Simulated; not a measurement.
Input

```yaml
crystal:
  lattice:
    - [2.7235595794, 0.0, 0.0]
    - [-1.3617797897, 2.3586717845, 0.0]
    - [0.0, 0.0, 4.2890849607]
  atoms:
    - { symbol: Ru, position: [0.3333333333, 0.6666666667, 0.25] }
    - { symbol: Ru, position: [0.6666666667, 0.3333333333, 0.75] }
hamiltonian:
  xc: pbe
  pseudopotentials:
    kind: paw
    paw:
      Ru: "pseudopotentials/Ru.paw"
basis:
  ecutwfc: 420
  fft_grid_basis: typed
kpoints:
  mp_grid: { grid: [13, 13, 7], shift: [0, 0, 0] }
magnetization:
  spin_polarized: false
scf:
  occupations: { method: fermi_dirac, width: 0.1 }
  lower_state_search: "off"
output:
  stress: true
  write_density: true
  write_potential: true
  elf: true
  volumetric_format: npy
```

and its output:

```
Engine: dft, x86_64-unknown-linux-gnu
Pseudopotentials: kind: paw
Pseudopotential: Ru, paw, valence charge 16, recommended cutoff 420 eV (normal) 
Functional definition: PBE
  parameter kappa = 0.804
  parameter beta = 0.06672455060314922
  exchange = pbe_x(kappa = kappa, mu = beta*pi^2/3)
  correlation = pbe_c(beta = beta)
Crystal: 2 atoms, lattice volume = 27.553 Å³
Basis set: ecut = 420 eV, 537 PW (Γ)
Bands: 20, of which v1, the nominal top of the filled ones, is band 16 counted from 1 (15 counted from 0)
Symmetry: 24 space group operations
Space group: P63/mmc (ITA 194), of the structure as read, at distance tolerance 3.0e-5 Å
k-points: 84 of 1183
Non-local potential: Ru, projectors of the file, l = 0: 3, l = 1: 2, l = 2: 2, l = 3: 1
PAW form: soft (Blöchl's): semilocal exchange-correlation on the pseudo side does not see the compensation charge
PAW one-centre angular grid: Ru, 590 points (default); XC on 64 Gauss nodes
Initial density: superposition of atomic densities (neutral atoms: chi_scale 0, normalization atom), corrected by the library's trained network
Initial wavefunctions: pseudopotential atomic-orbital guess
Functional: x = pbe(κ = 0.804, μ = 0.2195149727645171), c = pbe(β = 0.06672455060314922)
SCF iter   1: F=—  HF=-11757.395477 eV  |F-HF|=—  |Δ(HF+E_count)|=         —  Δρ=6.32e-3  dr2=2.23e-3  ethr=1.77e-3  ⟨swp⟩=5.0  Hψ=15504  notcnv=0  defer=15
automatic band count: the SCF goes on with 24 bands, as 20 were too few: the levels above may hold too much charge
SCF iter   2: F=—  HF=-11757.397378 eV  |F-HF|=—  |Δ(HF+E_count)|=   1.90e-3  Δρ=3.70e-3  dr2=7.96e-4  ethr=6.97e-6  ⟨swp⟩=2.0  Hψ=3366  notcnv=0  defer=22
SCF iter   3: F=—  HF=-11757.398481 eV  |F-HF|=—  |Δ(HF+E_count)|=   1.10e-3  Δρ=3.04e-4  dr2=1.06e-5  ethr=2.49e-6  ⟨swp⟩=2.1  Hψ=2608  notcnv=0  defer=22
SCF iter   4: F=—  HF=-11757.398481 eV  |F-HF|=—  |Δ(HF+E_count)|=   2.06e-7  Δρ=1.22e-4  dr2=6.84e-7  ethr=3.31e-8  ⟨swp⟩=2.0  Hψ=3317  notcnv=0  defer=22
iter 5 did not close the SCF: its close was put off for the readings that it lacked (scf_convergence_deferred on its scf_iter line)
SCF iter   5: F=-11757.398483 eV  HF=-11757.398483 eV  |F-HF|=1.50e-7  |Δ(HF+E_count)|=   1.21e-6  Δρ=4.05e-5  dr2=5.98e-8  ethr=2.14e-9  ⟨swp⟩=3.0  Hψ=3112  notcnv=0  defer=22
SCF iter   6: F=-11757.398483 eV  HF=-11757.398483 eV  |F-HF|=1.24e-10  |Δ(HF+E_count)|=   1.56e-7  Δρ=2.36e-6  dr2=5.54e-10  ethr=1.87e-10  ⟨swp⟩=8.1  Hψ=11522  notcnv=0
SCF 1 converged in 6 iterations: F = -11757.398483 eV  dr2 = 5.54e-10
SCF converged after 6 iterations
Free energy (F): -11757.398483 eV
Harris-Foulkes:  -11757.398483 eV  (|F-HF|=1.24e-10)
Internal energy: -11757.338334 eV  (E = F + TS)
E sigma→0 (E₀):  -11757.368408 eV
Entropy (-TS):   -0.060149 eV (-30.074 meV/atom)
Fermi energy:    23.137923 eV
--- Per-component energies (eV) ---
  E_band       = -118.108708
  E_kinetic    = 1027.625186
  E_local      = -2546.131981  (includes V_loc(G=0)·N_el)
  E_nonlocal   = 685.819718
  E_hartree    = 817.973937
  E_xc         = -380.982061
  E_vxc        = -478.303172  (∫ρ·V_xc dr)
  E_paw        = -6921.292675  (= ΣΔE_a)
  E_vpaw       = -443.065234  (= ΣTr[D̂ρ^β])
  E_aug_tail   = -0.000379  (compensation charges beyond the density's cutoff)
  E_ewald      = -4440.350081
  E_smearing   = -0.060149  (= −TS)
  E_closure    = 0.000000  (closes the sum)
  Σ components = -11757.398483   (vs F -11757.398483, Δ=0.00e0)
--- Stress (GPa, compression-positive) ---
       -0.101509       0.000000      -0.000000
        0.000000      -0.101509       0.000000
       -0.000000       0.000000       0.374784
  P = ⅓ Tr σ = 0.0573 GPa (0.573 kbar)
--- Band table (eV; the first three rows and the last of 84) ---
  k-point 0: bands = ["-50.0018", "-49.8051", "-20.4690", "-19.5797", "-19.5797", "-19.4126", "-19.4126", "-19.3647", "15.2065", "17.0108", "20.5577", "20.5577", "20.7804", "21.2342", "21.2342", "21.7086", "21.7086", "24.2634", "24.2634", "24.4371", "33.3021", "37.8788", "40.4192", "40.9920"]
  k-point 1: bands = ["-49.9922", "-49.8150", "-20.4167", "-19.5715", "-19.5715", "-19.4220", "-19.4210", "-19.4210", "15.4319", "17.0845", "20.4313", "20.4313", "20.6690", "21.1019", "21.1019", "22.0121", "22.0121", "23.7055", "24.2738", "24.2738", "34.2709", "37.4830", "40.3810", "41.2426"]
  k-point 2: bands = ["-49.9652", "-49.8426", "-20.2688", "-19.5809", "-19.5485", "-19.5485", "-19.4443", "-19.4443", "16.0515", "17.2504", "20.2908", "20.2908", "20.4149", "20.8002", "20.8002", "22.2008", "22.6476", "22.6476", "24.2003", "24.2003", "36.4436", "37.1116", "39.2991", "42.4192"]
  k-point 83: bands = ["-49.7969", "-49.7927", "-20.2424", "-20.2333", "-19.9999", "-19.9252", "-19.5724", "-19.5550", "18.3365", "18.4234", "19.0561", "19.2551", "20.3480", "20.5156", "21.8410", "22.1951", "24.2479", "24.4385", "30.5004", "31.0313", "33.5708", "34.1262", "34.8648", "34.9357"]
```

Command:

```sh
dft run input.yaml --threads 1 --pin off --max-ram 3584MiB --backend cpu --events-out ev --progress --plain --runs-dir out
```

On 1 thread of Intel(R) Xeon(R) Platinum 8259CL CPU @ 2.50GHz (Skylake/Cascade Lake) (shared host) this took about 4.2 s of wall time and 4.2 s of CPU time.
